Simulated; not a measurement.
The calculation used DFT PBE, scalar-relativistic, plane waves, PAW. All cells share a 420 eV cutoff and Γ-centred k meshes spaced at most about 0.3 Å⁻¹ (about 0.25 or finer for metals, 2π included). No spin polarisation in the final relaxations.

Temperature and zero-point effects are left out.

Two relaxed structures of CsTlS:

A.

```cif
data_structure
_symmetry_space_group_name_H-M 'P4/mmm'
_symmetry_Int_Tables_number 123
_cell_length_a 4.5100
_cell_length_b 4.5100
_cell_length_c 6.5522
_cell_angle_alpha 90.000
_cell_angle_beta 90.000
_cell_angle_gamma 90.000
_cell_volume 133.27
loop_
_atom_site_label
_atom_site_type_symbol
_atom_site_symmetry_multiplicity
_atom_site_Wyckoff_symbol
_atom_site_fract_x
_atom_site_fract_y
_atom_site_fract_z
_atom_site_occupancy
Cs1 Cs 1 d 0.50000 0.50000 0.50000 1
Tl1 Tl 1 a 0.00000 0.00000 0.00000 1
S1 S 1 c 0.50000 0.50000 0.00000 1
```

B.

```cif
data_structure
_symmetry_space_group_name_H-M 'P-6m2'
_symmetry_Int_Tables_number 187
_cell_length_a 5.5557
_cell_length_b 5.5557
_cell_length_c 4.3924
_cell_angle_alpha 90.000
_cell_angle_beta 90.000
_cell_angle_gamma 120.000
_cell_volume 117.41
loop_
_atom_site_label
_atom_site_type_symbol
_atom_site_symmetry_multiplicity
_atom_site_Wyckoff_symbol
_atom_site_fract_x
_atom_site_fract_y
_atom_site_fract_z
_atom_site_occupancy
Cs1 Cs 1 b 0.00000 0.00000 0.50000 1
Tl1 Tl 1 c 0.33333 0.66667 0.00000 1
S1 S 1 f 0.66667 0.33333 0.50000 1
```

Task: Which would you expect to be lower, and how large is the difference?

Result: A is lower, by 127 meV/atom. A has space group P4/mmm (No. 123), 44.4 Å³/atom and no gap on its mesh; B has space group P-6m2 (No. 187), 39.1 Å³/atom and a gap of 0.40 eV. Counting S atoms around Cs and Tl (those within 1.25 times the shortest such distance or 1.15 times the sum of covalent radii, 1.27 where that leaves under three; the shortest distance is added where it exceeds 1.18 times the sum of covalent radii), A has Cs 2, Tl 4 from 3.2 Å and B has Cs 3, Tl 6 from 3.9 Å. The lower one is the more open, so pressure narrows the difference. In A, Cs is surrounded by 2 S at 3.28 Å, 4 Cs at 4.51 Å and 8 Tl at 4.57 Å; Tl has 4 S at 3.19 Å, 4 Tl at 4.51 Å and 8 Cs at 4.57 Å; around S lie 4 Tl at 3.19 Å and 2 Cs at 3.28 Å. In B, Cs has 3 S at 3.21 Å, 6 Tl at 3.89 Å and 2 Cs at 4.39 Å; Tl is surrounded by 6 Cs at 3.89 Å, 6 S at 3.89 Å and 2 Tl at 4.39 Å; S is surrounded by 3 Cs at 3.21 Å and 6 Tl at 3.89 Å. Both come from invented guesses.

Spin–orbit coupling, which can matter for Tl, is left out. Kohn–Sham gaps at this level usually fall short of measured ones. The missing spin–orbit coupling can work the other way here. Cells relaxed within their symmetry can be saddle points.

Run times: of two of the runs behind this (PBE cell relaxation; inputs of 3 atoms), the shorter took 11 s of wall time and the longer 19 s, on one thread of AMD EPYC 9R45 (Zen 5). Launch command: `dft run input.yaml --threads 1 --pin off --max-ram 2560MiB --backend cpu --events-out ev --progress --plain --runs-dir out`. The hosts were shared, and the program was a development build.
